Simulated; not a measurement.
# Zr2V: before and after

All numbers below come from an electronic-structure code, DFT PBE, scalar-relativistic, plane waves, PAW. Settings: cutoff 420 eV, Γ-centred meshes no coarser than 0.19 Å⁻¹ for metals and 0.3 Å⁻¹ for insulators (2π included), Gaussian smearing.

The start was the cuprite type (Pn-3m, No. 224), relaxed within its symmetry. A cell of 6 atoms (1 times the primitive one) was then disturbed at random, relaxed without symmetry and relaxed once more on a fine mesh. For metals, differences of a few meV/atom aren't resolved.

Before:

```cif
data_structure
_symmetry_space_group_name_H-M 'Pn-3m:1'
_symmetry_Int_Tables_number 224
_cell_length_a 5.3848
_cell_length_b 5.3848
_cell_length_c 5.3848
_cell_angle_alpha 90.000
_cell_angle_beta 90.000
_cell_angle_gamma 90.000
_cell_volume 156.14
loop_
_atom_site_label
_atom_site_type_symbol
_atom_site_symmetry_multiplicity
_atom_site_Wyckoff_symbol
_atom_site_fract_x
_atom_site_fract_y
_atom_site_fract_z
_atom_site_occupancy
Zr1 Zr 4 b 0.25000 0.25000 0.25000 1
V1 V 2 a 0.00000 0.00000 0.00000 1
```

After:

```cif
data_structure
_symmetry_space_group_name_H-M 'C2/m'
_symmetry_Int_Tables_number 12
_cell_length_a 8.8728
_cell_length_b 5.0531
_cell_length_c 5.5353
_cell_angle_alpha 90.000
_cell_angle_beta 104.367
_cell_angle_gamma 90.000
_cell_volume 240.41
loop_
_atom_site_label
_atom_site_type_symbol
_atom_site_symmetry_multiplicity
_atom_site_Wyckoff_symbol
_atom_site_fract_x
_atom_site_fract_y
_atom_site_fract_z
_atom_site_occupancy
Zr1 Zr 4 i 0.69865 0.50000 0.63986 1
Zr2 Zr 4 i 0.93442 0.50000 0.21224 1
V1 V 4 i 0.90100 0.00000 0.86790 1
```

Question: Is this a distortion of the same structure or a reconstruction, and what lowers the energy?

Answer: A reconstruction, from Pn-3m (No. 224) to C2/m (No. 12). Each Zr has on average 7.5 Zr contacts in place of 12, shorter on average (3.81 → 3.19 Å); each V has on average 10 Zr contacts in place of 4, longer on average (2.33 → 3.05 Å); V–V bonds form, at 1.99 Å.

Question: What does it gain?

Answer: 1342 meV/atom, with the volume going from 26.02 to 20.03 Å³/atom. Against the elements the energy goes from 1.48 to 0.14 eV/atom, so the compound stays hypothetical.

Cost: 4 runs of about 11 core-minutes in all, on Intel Xeon Platinum 8488C (Sapphire Rapids) (shared hosts).